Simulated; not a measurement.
Method: DFT PBE, scalar-relativistic, plane waves, PAW. All cells share a 420 eV cutoff and Γ-centred k meshes spaced about 0.3 Å⁻¹ or finer (0.25 for metals, 2π included). Collinear spin where magnetic atoms keep a moment.

Temperature and zero-point effects are left out.

Two relaxed structures of NaMnCl3:

A. (ferromagnetic moments up to 4.2 μB)

Space group P4mm (No. 99). a = 4.793 Å, b = 4.793 Å, c = 6.062 Å, α = 90.00°, β = 90.00°, γ = 90.00°
```csv
atom,site,symmetry,x,y,z
Na,1a,4mm,0.0000,0.0000,0.8993
Mn,1b,4mm,0.5000,0.5000,0.5146
Cl,1b,4mm,0.5000,0.5000,0.1346
Cl,2c,2mm.,0.0000,0.5000,0.6467
```

B. (ferromagnetic moments up to 4.2 μB)

Space group P4mm (No. 99). a = 4.662 Å, b = 4.662 Å, c = 7.826 Å, α = 90.00°, β = 90.00°, γ = 90.00°
```tsv
atom	site	symmetry	x	y	z
Na	1b	4mm	0.5000	0.5000	0.4414
Mn	1b	4mm	0.5000	0.5000	0.8208
Cl	1b	4mm	0.5000	0.5000	0.1121
Cl	2c	2mm.	0.5000	0.0000	0.6856
```

Task: Which would you expect to be lower, and how large is the difference?

Result: A is lower, by 135 meV/atom. A has space group P4mm (No. 99), 27.9 Å³/atom and a gap of 1.67 eV on its mesh; B has space group P4mm (No. 99), 34.0 Å³/atom and a gap of 1.87 eV. Counting Cl atoms around Mn and Na (those within 1.25 times the shortest such distance or 1.15 times the sum of covalent radii; a plus sign parts nearer from farther groups), A has Na 4, Mn 1+4 and B has Na 1+4, Mn 1+4. In A, Na has 4 Cl at 2.84 Å; Mn has 1 Cl at 2.30 Å and 4 Cl at 2.53 Å; around Cl on a site of symmetry 4mm lies 1 Mn at 2.30 Å; 1 more site not described. In B, Na has 1 Cl at 2.58 Å, 1 Mn at 2.97 Å and 4 Cl at 3.01 Å; Mn is surrounded by 1 Cl at 2.28 Å, 4 Cl at 2.56 Å and 1 Na at 2.97 Å; around Cl on a site of symmetry 4mm lie 1 Mn at 2.28 Å and 1 Na at 2.58 Å; 1 more site not described. Both come from trial cells of a structure search, whose lowest cell (Pmc2_1, 23.8 Å³/atom) lies 27 meV/atom below the lower of the two. The part of the Crystallography Open Database at hand lists NaMnCl3 in space group No. 148, which no cell shown has.

Weakly bound directions are ill-defined at this level, which has no dispersion term (P4mm at 27.9 Å³/atom), and this can change margins and order among such cells. Kohn–Sham gaps at this level usually fall short of measured ones. No Hubbard U is applied to the 3d shell of Mn. The magnetic state reached may not be the lowest. Cells relaxed within their symmetry can be saddle points. Some structure types and database cells were kept out of the candidates from the start, so a known form may be missing.

Run times: 3 of the runs behind this (PBE cell relaxation; inputs of 5 to 10 atoms) took 90 s to 6.8 min of wall time each, on one thread of Arm Neoverse V1. Launch command: `dft run input.yaml --threads 1 --pin off --max-ram 2560MiB --backend cpu --events-out ev --progress --plain --runs-dir out`. The hosts were shared, and the program was a development build.
